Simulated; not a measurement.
Zr$_{7}$TiO$_{16}$, a cell with a point defect

```
Ti Zr O
1.0
     0.00000    5.11581    5.11581
     5.11581    0.00000    5.11581
     5.11581    5.11581    0.00000
Ti Zr O
1 7 16
Direct
  0.00000 0.00000 0.00000
  0.00000 0.00000 0.50000
  0.00000 0.50000 0.00000
  0.00000 0.50000 0.50000
  0.50000 0.00000 0.00000
  0.50000 0.00000 0.50000
  0.50000 0.50000 0.00000
  0.50000 0.50000 0.50000
  0.12500 0.12500 0.12500
  0.12500 0.12500 0.62500
  0.12500 0.62500 0.12500
  0.12500 0.62500 0.62500
  0.62500 0.12500 0.12500
  0.62500 0.12500 0.62500
  0.62500 0.62500 0.12500
  0.62500 0.62500 0.62500
  0.37500 0.37500 0.37500
  0.37500 0.37500 0.87500
  0.37500 0.87500 0.37500
  0.37500 0.87500 0.87500
  0.87500 0.37500 0.37500
  0.87500 0.37500 0.87500
  0.87500 0.87500 0.37500
  0.87500 0.87500 0.87500
```

Method: PBEsol, with U_eff = 5.12 eV on Ti d (all-electron-ortho-atomic projectors), collinear spin; PAW, plane waves to 420 eV, 3×3×3 Γ-centred mesh, fermi-dirac occupations (width 0.1 eV), atoms fixed. The cell carries a charge of -2 e on a uniform background.

Magnetic state (reached from a saved solution, and it need not be the lowest): Ti1 up.

(1) Which atom feels the largest force, and which way?

(2) Is there a gap, and of what kind?

(3) Which orbitals make up the band edges?

(4) How large are the moments?

(5) What do density and ELF say about some of the short contacts?

Origin: a cell with a point defect, so it need not be a known compound. Caveats: an odd or shifted mesh can miss the band edges, so this level's true gap may be smaller; atoms or cell far from equilibrium; charged cell with a uniform background.

Results:

(1) The largest is on O20 (and as large on other atoms): 1.53 eV/Å, components (-0.88, 0.88, 0.88). It makes 180° with the line to a nearest neighbour, Ti1 at 2.22 Å, pointing away from it.

(2) The gap on the k mesh is 0.87 eV; the mesh may miss the band edges, so the true gap of this level can be smaller.

(3) Within 0.7 eV of the edges, the states project mainly on Ti d (83 %) below the gap and on Zr d (86 %) above it.

(4) Ti1 +1.71 μB of spin moment in Bader basins; net size 1.99 μB a cell.

(5) Ti–O at 2.22 Å: least valence density 0.32 e/Å³ and ELF 0.06 there. Zr–O at 2.22 Å: least valence density 0.52 e/Å³ and ELF 0.23 there. O–O at 2.56 Å: least valence density 0.21 e/Å³ and ELF 0.10 there, a closed-shell (ionic or weak) contact. These are pseudo-fields; inside the PAW spheres they differ from the all-electron ones.

The run behind this (24 atoms in its input) took 38 s (wall time) on 4 threads (processor not recorded). The program was a development build.
